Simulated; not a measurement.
Crystal: GdS.

```xyz
2
Lattice="0.0000 3.0462 3.0462 3.0462 0.0000 3.0462 3.0462 3.0462 0.0000" Properties=species:S:1:pos:R:3 pbc="T T T"
Gd    0.0000    0.0000    0.0000
S     1.5231    1.5231    1.5231
```

The cell comes from a database or a generator and needn't be the stable form of this composition.

Base run:

```yaml
Program: an electronic-structure code
Functional: PBEsol
Potentials_or_basis: built-in PAW
Cutoff: "420 eV (not typed: the program's choice for these potentials)"
k_mesh: 5 × 5 × 5
Occupations: gaussian, width 0.05 eV
Spin: collinear spin, ferromagnetic start
Starting_moments: "[7.0, 0.0] μB"
Hubbard_terms: Gd f U = 3 eV
```

Its results: pressure 1.0 GPa; site moments Gd +7.08; S -0.03 μB.

Task: The run is repeated on the same cell with these changes: moments at the start from [7.0, 0.0] to [2.0, 0.0]; fixed moment from none to 2 μB. What comes out?

Result: Pressure 4.0 GPa; site moments Gd +2.42; S -0.03 μB.

Caveats: the magnetic or orbital state may not be the lowest; a cell with one magnetic atom can't hold antiferromagnetic order, which such compounds often take; the PAW data sets come from PBE, with cores solved anew for the run's functional, which leaves a small shift of forces and pressure; the total moment is fixed, so each spin has its own Fermi level (some runs); the thresholds are loose for stress (some runs).

Run times: of two timed runs behind this (PBEsol+U single point; inputs of 2 atoms), the shorter took 5.9 s of wall time and the longer 2.2 min, on 2 threads of Arm Neoverse N1. Launch command: `dft run input.yaml --threads 2 --pin off --max-ram 5632MiB --backend cpu --events-out ev --progress --plain --runs-dir out`. The hosts were shared, so the times are rough. The program was a development build.
